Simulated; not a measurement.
## C5N: rattling a relaxed structure

It was reached by relaxing an invented guess, and it needn't be the stable form of this composition.

Method: DFT PBE, scalar-relativistic, plane waves, PAW. Cutoff 420 eV; k points 12×12×10 on the computed 6-atom cell (Γ-centred); Gaussian smearing, width 0.10 eV; no spin polarisation.

The cell below (6 atoms, space group C2 (No. 5)) is relaxed within its symmetry.

```xyz
6
Lattice="4.0106 -2.0296 -0.0046 4.0106 2.0296 -0.0046 -2.7463 0.0000 3.9546" Properties=species:S:1:pos:R:3 pbc="T T T"
C     5.2343    0.8671    0.0694
C     2.6375   -0.4353    1.9727
C     0.0406    0.8671    3.8761
C     3.0237   -0.2806    3.2246
C     2.2512   -0.2806    0.7208
N     4.0106    1.2921   -0.0046
```

For the test a repeat of it with 12 atoms (edges 4.49, 4.62, 7.29 Å) was strained at random (σ = 1.5 % a component), the atoms were moved at random (σ = 0.15 Å), and all was relaxed again on a coarse 6×6×4 mesh (in the run’s order of axes) with 0.20 eV smearing, with no symmetry imposed.

An odd number of electrons in the primitive cell allows no gap without spin; a larger cell or a magnetic state could open one.

**Question.** Is the structure stable against such a distortion?

**Answer.** It returns, within 1 meV/atom of the unmoved cell on that mesh and with the same symmetry when read at 0.1 Å (P1 at 0.01 Å, so small strains and shifts remain). So it is stable against the distortions that fit this cell and that this random move excites. Modes that don't fit the cell aren't tested.

Wall time of the runs, where recorded: PBE single point (12 atoms), 23 s; PBE cell relaxation (2 runs, 6 to 12 atoms), 3.9 to 5.6 min each. They ran on one thread of Intel Xeon Platinum 8488C (Sapphire Rapids). Launch command: `dft run input.yaml --threads 1 --pin off --max-ram 2560MiB --backend cpu --events-out ev --progress --plain --runs-dir out`. Each time covers all that its run computed. The hosts were shared with other jobs. The program was a development build.
